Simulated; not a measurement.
Method: DFT PBE, scalar-relativistic, plane waves, PAW. Several structures of CdSe were relaxed, and the powder pattern of one of them was computed from 10° to 70° in 2θ (λ = 1.5406 Å; lines under 1 % are left out).

Cu Kα1 powder pattern (kinematic, no thermal factors).
```tsv
2θ (°)	relative intensity
16.45	100
23.34	22
26.14	8
28.69	52
33.24	18
37.30	25
41.02	58
42.77	2
44.47	31
47.72	28
50.82	15
53.78	9
55.22	2
56.64	7
59.40	6
62.09	16
66.00	2
67.28	9
69.79	17
```

Question: Which structure gives it?
A.

```
Cd Se
1.0
     7.61659    0.00000    0.00000
     0.00000    7.61659    0.00000
     0.00000    0.00000    7.61659
Cd Se
6 6
Direct
  0.50000 0.00000 0.75000
  0.75000 0.50000 0.00000
  0.00000 0.75000 0.50000
  0.50000 0.00000 0.25000
  0.25000 0.50000 0.00000
  0.00000 0.25000 0.50000
  0.00000 0.50000 0.75000
  0.75000 0.00000 0.50000
  0.50000 0.75000 0.00000
  0.00000 0.50000 0.25000
  0.25000 0.00000 0.50000
  0.50000 0.25000 0.00000
```

B.

```
Cd Se
1.0
     4.09429    0.00000    0.00000
     0.00000    4.09429    0.00000
     0.00000    0.00000    7.35630
Cd Se
2 2
Direct
  0.00000 0.50000 0.00000
  0.50000 0.00000 0.50000
  0.50000 0.50000 0.25000
  0.50000 0.50000 0.75000
```

C.

```
Cd Se
1.0
     4.28912    0.00000    0.00000
    -2.14456    3.71449    0.00000
     0.00000    0.00000    9.93838
Cd Se
3 3
Direct
  0.00000 0.50000 0.33333
  0.50000 0.00000 0.00000
  0.50000 0.50000 0.66667
  0.50000 0.50000 0.16667
  0.00000 0.50000 0.83333
  0.50000 0.00000 0.50000
```

Answer: A. Its strongest line, at 2θ = 16.45°, has d = λ/(2 sin θ) = 5.386 Å and is the (1 1 0) reflection of the conventional Pm-3n cell with a = 7.617 Å. The others have their strongest lines at 24.9° (B); 30.0° (C).

The cells needn't be stable.
